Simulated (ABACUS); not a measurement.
Input of an ABACUS 3.10.1 run:

INPUT

```
INPUT_PARAMETERS
suffix              CuCl
calculation         scf
basis_type          lcao
pseudo_dir          ./
orbital_dir         ./
symmetry            1
dft_functional      pbe
ecutwfc             100
pseudo_rcut         7
nspin               1
nbands              17
ks_solver           genelpa
smearing_method     fd
smearing_sigma      0.00367493
scf_thr             1e-06
scf_nmax            100
mixing_type         broyden
mixing_beta         0.3
cal_force           1
vdw_method          d3_bj
out_mul             1
mixing_ndim         12
efield_flag         1
dip_cor_flag        1
efield_dir          2
efield_pos_max      0.97
efield_pos_dec      0.06
efield_amp          0
```

File STRU:

```
ATOMIC_SPECIES
Cu 63.5460 Cu.upf
Cl 35.4500 Cl.upf

NUMERICAL_ORBITAL
Cu_confined-atom_7au_3s2p2d1f.orb
Cl_confined-atom_7au_2s2p1d.orb

LATTICE_CONSTANT
1.8897261246

LATTICE_VECTORS
3.4147600000 0.0000000000 0.0000000000
0.0000000000 3.4147600000 0.0000000000
0.0000000000 0.0000000000 23.8000000000

ATOMIC_POSITIONS
Direct

Cu
0.0
1
0.5000000000 0.5000000000 0.2941200000 1 1 1

Cl
0.0
1
0.0000000000 0.0000000000 0.2941200000 1 1 1
```

File KPT:

```
K_POINTS
0
Gamma
8 8 1 0 0 0
```

Potentials or basis: PseudoDojo NC SR 0.4.1 PBE standard, DZP LCAO (the cutoffs set its grid).

Command:

```console
$ OMP_NUM_THREADS=1 mpirun -np 4 abacus > log
```

Task: Estimate the dispersion energy per atom.

Result: -0.133 eV.

Task: Predict the Mulliken charges.

Result: Cu +0.23; Cl -0.23 e.

Caveat: the atomic orbitals were generated for these runs and aren't a published set.

Timing: the PBE+D3(BJ) single point behind this (2 atoms in its input) needed 7.3 s of wall time on 4 MPI ranks of Intel Xeon 6975P-C (Granite Rapids). The host was shared with other jobs, which can slow a run.
